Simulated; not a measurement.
**Ti2WC3: balancing the decomposition**

Theory: DFT PBE, scalar-relativistic, plane waves, PAW. Settings: cutoff 420 eV, Γ-centred meshes spaced at most about 0.3 Å⁻¹, and about 0.25 Å⁻¹ or finer for metals (2π included), Gaussian smearing. No spin polarisation.

Formation energies are uncorrected and refer to the elements' standard structures at the same level.

These are static total energies at zero pressure. These runs have no spin–orbit coupling, which can matter for W. The reference form of C is held partly by dispersion forces, which this level lacks.

A trial structure of Ti2WC3 (reached from: Ti and W ordered on tungsten carbide sites; relaxed: space group P-6m2 (No. 187), a = 2.986 Å, c = 8.303 Å) has a formation energy of -0.139 eV/atom. At its composition the lowest mixture among the elements and 8 reference phases computed alike (others may be missing) consists of these:

```json
{"phase": "TiC (Fm-3m)", "source": "textbook type", "ΔE_f (eV/atom)": "-0.831"}
{"phase": "WC (P-6m2)", "source": "Materials Project", "ΔE_f (eV/atom)": "-0.145"}
```

Question: Write the balanced decomposition and find its energy per atom, per formula unit and per mole of formula units.

Answer: Balancing Ti, W and C gives Ti2WC3 → 2 TiC + WC. The left side holds 6 atoms, and the products take 4/6 (TiC) and 2/6 (WC) of them. The mixture therefore lies at 4/6 × (-0.831) + 2/6 × (-0.145) = -0.602 eV/atom. The reaction energy is -0.602 − (-0.139) = -0.463 eV/atom. Times 6 atoms that is -2.778 eV per Ti2WC3, and times 96.485 it is -268 kJ per mole of Ti2WC3. Decomposition is downhill, so the trial structure is unstable against this mixture.
